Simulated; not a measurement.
Two states of KRb$_{2}$VF$_{6}$

```yaml
crystal:
  lattice:
    - [6.24487, 0.00000, 0.00000]
    - [3.21627, -5.41740, 0.00000]
    - [0.00000, 0.00000, 18.04734]
  atoms:
    - { symbol: Rb, position: [0.42431, 0.47744, 0.17946] }
    - { symbol: Rb, position: [0.79183, 0.78275, 0.04293] }
    - { symbol: K, position: [0.76041, 0.80300, 0.24232] }
    - { symbol: F, position: [0.39586, 0.97455, 0.16678] }
    - { symbol: F, position: [0.94737, 0.42364, 0.17154] }
    - { symbol: F, position: [0.81934, 0.27365, 0.04261] }
    - { symbol: F, position: [0.26797, 0.81786, 0.03993] }
    - { symbol: F, position: [0.28807, 0.27027, 0.03948] }
    - { symbol: F, position: [0.97392, 0.97121, 0.16884] }
    - { symbol: V, position: [0.11197, 0.14364, 0.10495] }
```

Method: r2SCAN; PAW, plane waves to 500 eV, 4×4×1 (shifted by 0.5, 0.5, 0 steps) mesh, gaussian occupations (width 0.0208 eV), atoms fixed.

State A: no moments (no spin polarisation). State B: V10 up (collinear spin).

Problem. Compare the two self-consistent states.

Solution. State B is lower by 160.4 meV an atom at zero smearing; in free energy at this smearing B lies -159.6 meV an atom from A.

| state | free energy (meV/atom) | largest moment in a small sphere (μB) | net moment (μB/cell) | gap on mesh (eV) | pressure (GPa) | largest force (eV/Å) |
| --- | --- | --- | --- | --- | --- | --- |
| A | 159.6 | 0.00 | 0.00 | metal | -1.5 | 3.94 |
| B | 0.0 | 1.50 | 2.00 | 0.27 | -1.1 | 4.48 |

Origin: a slab in vacuum, so it need not be a known compound. Caveats: the exchange-correlation potential is rough where the density is thin; an odd or shifted mesh can miss the band edges, so this level's true gap may be smaller; atoms or cell far from equilibrium; stress is the mean over slab and vacuum; correlation that this level lacks may open a gap in such a compound.

Of two timed runs behind this (inputs of 10 atoms), the shorter took 1.7 min of wall time and the longer 1.9 min, on 4 threads (processor not recorded). The program was a development build.
